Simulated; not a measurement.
Level of theory: DFT PBE, scalar-relativistic, plane waves, PAW. Cutoff 420 eV, Γ-centred meshes of about 0.25 Å⁻¹ or finer for metals and 0.3 Å⁻¹ for insulators (2π included), Gaussian smearing. No spin polarisation.

Relaxed structures of Nb₂WS₂, with energies over the first row. Coordination counts S atoms around Nb and W (those within 1.25 times the shortest such distance or 1.15 times the sum of covalent radii, 1.27 where that leaves under three; the shortest distance is added where it exceeds 1.18 times the sum of covalent radii).

```tsv
#	form	sites	V (Å³/atom)	coordination	ΔE (meV/atom)
1	P-3m1	Nb 2d; W 1a; S 2d	19.6	Nb 3, W 6 from 4.1 Å	0
2	P4/mbm	Nb 4h; W 2a; S 4g	15.0	Nb 6, W 4	165
```

A further structure, relaxed alike:

```xyz
5
Lattice="-1.6646 1.6646 8.5006 1.6646 -1.6646 8.5006 1.6646 1.6646 -8.5006" Properties=species:S:1:pos:R:3 pbc="T T T"
Nb    0.0000    0.0000    6.9529
Nb    0.0000    0.0000   10.0483
W     0.0000    0.0000    0.0000
S     0.0000    0.0000    2.5924
S     0.0000    0.0000   14.4089
```

Problem. Place it among the others.

Solution. It is the lowest, 154 meV/atom below row 1, with space group I4/mmm (No. 139) and 18.8 Å³/atom. Counting S atoms around Nb and W, this cell has Nb 4, W 2 and row 1 has Nb 3, W 6 from 4.1 Å. Nb has 4 S at 2.58 Å, 4 W at 2.82 Å, 1 Nb at 3.10 Å and 4 Nb at 3.33 Å; W is surrounded by 2 S at 2.59 Å, 8 Nb at 2.82 Å and 4 W at 3.33 Å; S has 4 Nb at 2.58 Å and 1 W at 2.59 Å.

Spin–orbit coupling, which can matter for W, is left out. With atoms moved at random, the further cell came back. Row 1 and row 2 had no clear such test and can be saddle points. Some types were kept out of the candidates beforehand, so the set may lack a known form.

Wall-clock times, where recorded: PBE cell relaxation (3 runs, 5 to 10 atoms), 2.3 to 12 min each on one thread; PBE phonon run, 22 min on 3 threads. They ran on Arm Neoverse N1. Launch command of the longest: `dft run input.yaml --threads 3 --pin off --max-ram 7680MiB --backend cpu --events-out ev --progress --plain --runs-dir out`. This isn't a like-for-like benchmark. The hosts were shared with other jobs. The program was a development build.
